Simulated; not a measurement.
Computed with DFT PBE, scalar-relativistic, plane waves, PAW. All cells share a 420 eV cutoff and Γ-centred k meshes spaced about 0.3 Å⁻¹ or finer (0.25 for metals, 2π included). No spin polarisation.

Temperature and zero-point effects are left out.

Compare these two cells of Na₂ZnCu₄, each relaxed at this level.

A.

Space group P6/mmm (No. 191). a = 4.233 Å, b = 4.233 Å, c = 9.547 Å, α = 90.00°, β = 90.00°, γ = 120.00°
| atom | site | symmetry | x | y | z |
| --- | --- | --- | --- | --- | --- |
| Na | 2e | 6mm | 0.0000 | 0.0000 | 0.8033 |
| Zn | 1b | 6/mmm | 0.0000 | 0.0000 | 0.5000 |
| Cu | 2d | -6m2 | 0.3333 | 0.6667 | 0.5000 |
| Cu | 2c | -6m2 | 0.3333 | 0.6667 | 0.0000 |

B.

Space group P6/mmm (No. 191). a = 5.119 Å, b = 5.119 Å, c = 5.000 Å, α = 90.00°, β = 90.00°, γ = 120.00°
```tsv
atom	site	symmetry	x	y	z
Na	2c	-6m2	0.3333	0.6667	0.0000
Zn	1a	6/mmm	0.0000	0.0000	0.0000
Cu	3g	mmm	0.5000	0.0000	0.5000
Cu	1b	6/mmm	0.0000	0.0000	0.5000
```

Task: Which is lower in energy, and by how much?

Result: B is lower, by 47 meV/atom. A has space group P6/mmm (No. 191), 21.2 Å³/atom and no gap on its mesh; B has space group P6/mmm (No. 191), 16.2 Å³/atom and no gap. Counting all near atoms (those within 1.25 times the shortest distance at each site; a plus sign parts nearer from farther groups; a slash parts the counts of unlike sites), A has Na 7, Zn 6+2, Cu 3/6 and B has Na 12, Zn 2+6, Cu 8/6+4. The denser one is the lower, and pressure would at first widen the difference. Even the lower one lies +0.19 eV/atom against the reference forms of the elements (uncorrected), so neither is stable at this level. Both come from trial cells of a structure search, whose lowest cell (P6/mmm, 21.6 Å³/atom) lies 47 meV/atom below the lower of the two.

Cells relaxed within their symmetry can be saddle points. Some structure types and database cells were kept out of the candidates from the start, so a known form may be missing.

Cost: 3 of the runs behind this (PBE cell relaxation; inputs of 7 atoms) needed 42 s to 2.9 min of wall time each, on one thread of Arm Neoverse V2. Launch command: `dft run input.yaml --threads 1 --pin off --max-ram 2560MiB --backend cpu --events-out ev --progress --plain --runs-dir out`. The hosts were shared with other jobs. The program was a development build.
